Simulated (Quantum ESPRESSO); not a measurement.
An input for Quantum ESPRESSO 7.5 (InHg):

File run.py:

```python
import numpy as np
from ase.calculators.espresso import Espresso, EspressoProfile
from ase.io import read

atoms = read('InHg.cif')

input_data = {
    'control': {'calculation': 'scf', 'prefix': 'pwscf', 'outdir': './tmp', 'tprnfor': True, 'tstress': True, 'disk_io': 'nowf'},
    'system': {'ecutwfc': 74.0, 'nbnd': 29, 'input_dft': 'pbesol', 'occupations': 'smearing', 'smearing': 'fd', 'degauss': 0.00367493, 'lspinorb': True},
    'electrons': {'conv_thr': 4e-10, 'electron_maxstep': 100, 'mixing_beta': 0.5},
}
pseudopotentials = {'In': 'In.upf', 'Hg': 'Hg.upf'}
profile = EspressoProfile(command='pw.x', pseudo_dir='pseudo')
dft = Espresso(profile=profile, input_data=input_data, pseudopotentials=pseudopotentials, kpts=(8, 8, 8), koffset=(0, 0, 0))
atoms.calc = dft

from ase.eos import EquationOfState
from ase.units import GPa
cell, v, e = atoms.cell.copy(), [], []
for x in [0.94, 0.96, 0.98, 1.0, 1.02, 1.04, 1.06]:
    atoms.set_cell(cell * x ** (1 / 3), scale_atoms=True)
    v.append(atoms.get_volume() / len(atoms))
    e.append(atoms.get_potential_energy() / len(atoms))
    print(f'V {v[-1]:.6f} A^3/atom  E {e[-1]:.8f} eV/atom')
v0, e0, b0 = EquationOfState(v, e, eos='birchmurnaghan').fit()
print(f'V0 {v0:.5f} A^3/atom  E0 {e0:.6f} eV/atom  B0 {b0 / GPa:.2f} GPa')
```

File InHg.cif:

```cif
data_InHg
_cell_length_a 4.20374462
_cell_length_b 4.20374462
_cell_length_c 4.20374462
_cell_angle_alpha 60.00000000
_cell_angle_beta 60.00000000
_cell_angle_gamma 60.00000000
_space_group_name_H-M_alt 'P1'
_space_group_name_Hall 'P 1'
_space_group_IT_number 1
loop_
_space_group_symop_operation_xyz
'x,y,z'
loop_
_atom_site_label
_atom_site_type_symbol
_atom_site_symmetry_multiplicity
_atom_site_Wyckoff_symbol
_atom_site_fract_x
_atom_site_fract_y
_atom_site_fract_z
_atom_site_occupancy
In1 In 1 a 0.0000000000 0.0000000000 0.0000000000 1
Hg1 Hg 1 a 0.5000000000 0.5000000000 0.5000000000 1
```

Potentials or basis: PseudoDojo 0.4.1 SR LDA stringent.

The run is started by

```bash
$ OMP_NUM_THREADS=1 python run.py
```

Task: How does this run end?

Result: The run stopped without a result. It printed:

Output:

```text
Traceback (most recent call last):
  File "<dir>", line 23, in <module>
  File "ase/atoms.py", line 1971, in get_potential_energy
  File "ase/abc.py", line 25, in get_potential_energy
  File "ase/calculator.py", line 517, in get_property
  File "ase/genericfileio.py", line 336, in calculate
  File "ase/espresso.py", line 86, in execute
  File "ase/genericfileio.py", line 104, in run
  File "python3.12/subprocess.py", line 413, in check_call
subprocess.CalledProcessError: Command '['pw.x', '-in', 'espresso.pwi']' returned non-zero exit status 1.
```

espresso.pwo:

```text
This program is part of the open-source Quantum ESPRESSO suite
     for quantum simulation of materials; please cite
         "P. Giannozzi et al., J. Phys.:Condens. Matter 21 395502 (2009);
         "P. Giannozzi et al., J. Phys.:Condens. Matter 29 465901 (2017);
         "P. Giannozzi et al., J. Chem. Phys. 152 154105 (2020);
     in publications or presentations arising from this work. More details at

Warning: card &CELL ignored
Warning: card &FCP ignored
Warning: card &RISM ignored

     IMPORTANT: XC functional enforced from input :
     Exchange-correlation= PBESOL
                           (   1   4  10   8   0   0   0)
     Any further DFT definition will be discarded
     Please, verify this is what you really want

 %%%%%%%%%%%%%%%%%%%%%%%%%%%%%%%%%%%%%%%%%%%%%%%%%%%%%%%%%%%%%%%%%%%%%%%%%%%%%%
     Error in routine setup (1):
     spin orbit requires a non collinear calculation
 %%%%%%%%%%%%%%%%%%%%%%%%%%%%%%%%%%%%%%%%%%%%%%%%%%%%%%%%%%%%%%%%%%%%%%%%%%%%%%

     stopping ...
```

Run time: the PBEsol equation of state behind this (2 atoms in its input) lasted 0.76 s of wall time on one thread of Intel Xeon Platinum 8259CL (Skylake/Cascade Lake). The host was shared, so the time is rough.
